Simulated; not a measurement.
# What DFT gives for LiBC₄N₄

```
CELL_PARAMETERS angstrom
5.56534 0.01509 0.01680
0.01509 5.56092 0.01134
0.01680 0.01134 5.56717
ATOMIC_POSITIONS crystal
Li 0.49973 0.49274 0.49722
B 0.00924 0.00983 0.00442
C 0.84158 0.16772 0.16639
C 0.16943 0.15890 0.82771
C 0.17240 0.83228 0.15860
C 0.84721 0.83747 0.83006
N 0.72695 0.28587 0.27771
N 0.28651 0.29302 0.71299
N 0.29051 0.71238 0.30134
N 0.71126 0.72026 0.71047
```

The numbers come from plane-wave PAW DFT: r2SCAN, no spin polarisation, 500 eV, 3×3×3 (shifted by 0.5, 0.5, 0 steps) k points, fermi-dirac occupations (width 0.1 eV). Nothing was relaxed.

**Forces.** The largest is on N9: 7.36 eV/Å, components (-3.88, 3.82, -4.95). It makes 2° with the line to a nearest neighbour, C5 at 1.23 Å, pointing towards it.
**Electronic structure.** The gap on the k mesh is 6.21 eV; the mesh may miss the band edges, so the true gap of this level can be smaller.
**Band edges.** Within 0.7 eV of the edges, the states project mainly on N p (57 %) and C p (38 %) below the gap and on C p (42 %) and N p (41 %) above it.
**Formation energy.** 0.05 eV an atom against the elements' usual phases (free molecules for gases, crystals otherwise, with no correction for O₂ or N₂), so at this geometry it isn't bound against them. Relaxing would lower it.

Origin: a strained cell with displaced atoms, so it need not be a known compound. Caveats: an odd or shifted mesh can miss the band edges, so this level's true gap may be smaller; atoms or cell far from equilibrium.

Run time: the run behind this (10 atoms in its input) needed 33 s on 2 threads (processor not recorded). The program was a development build.
